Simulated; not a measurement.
Formation energy of rocksalt-structured ThN

Method: PBE, scalar-relativistic; no spin polarisation; PAW, 420 eV, Γ-centred 12×12×12 mesh, 0.05 eV Gaussian smearing; PAW files: the program's generated set soft_2.

The start was a prototype's sites filled with these elements; the Crystallography Open Database holds the compound in this structure.

Symmetry: Fm-3m, No. 225, cubic system. The conventional cell has a = 5.173 Å, b = 5.173 Å, c = 5.173 Å, α = 90.00°, β = 90.00°, γ = 90.00°. Th (site symmetry m-3m) has 6 N at 2.59 Å as nearest neighbours. N (site symmetry m-3m) has 6 Th at 2.59 Å as nearest neighbours. (Neighbours are counted to 15 % beyond the shortest distance.)

The elements were computed in their standard states (gases as isolated molecules) with the same datasets, cutoff and functional (metals past bismuth relaxed, though not below 94.5 % of their measured volumes, the rest of the way estimated from pressure and bulk modulus). Total energies depend on the potentials used, so only differences within one code and one set of settings carry meaning.

Energy of the relaxed cell (2 atoms, smearing extrapolated to zero): -13620.762 eV. Elements, in eV/atom: Th -13233.677, N -384.013.

**Question.** What is the formation energy?

**Answer.** [-13620.762 − (1 × -13233.677 + 1 × -384.013)] / 2 = -1.54 eV/atom, or -148 kJ per mole of atoms.

The value is for 0 K, without zero-point energy and without any correction for the binding of gas molecules. The functional's error in the binding of N₂ enters directly. A negative value shows stability against the elements alone, not against other compounds or structures.

The calculation's cell holds 17 valence electrons, an odd number. Without magnetic order each band takes two, so one stays part-filled and the crystal must be a metal. (Only strong correlation, outside this picture, could make a Mott insulator of it.) A formal count (Th⁴⁺, N³⁻) leaves 1 electron a formula unit beyond the anions' closed shells. It goes into the bands above the anion p states, which fits the metal found.

These numbers lack spin–orbit coupling. Spin polarisation wasn't tried.

Time and hardware: 8 of the runs behind this (PBE single point; inputs of 2 atoms) needed 1.7 to 12 s of wall time each (median 1.9 s), on 2 threads (processor not recorded). The program was a development build.
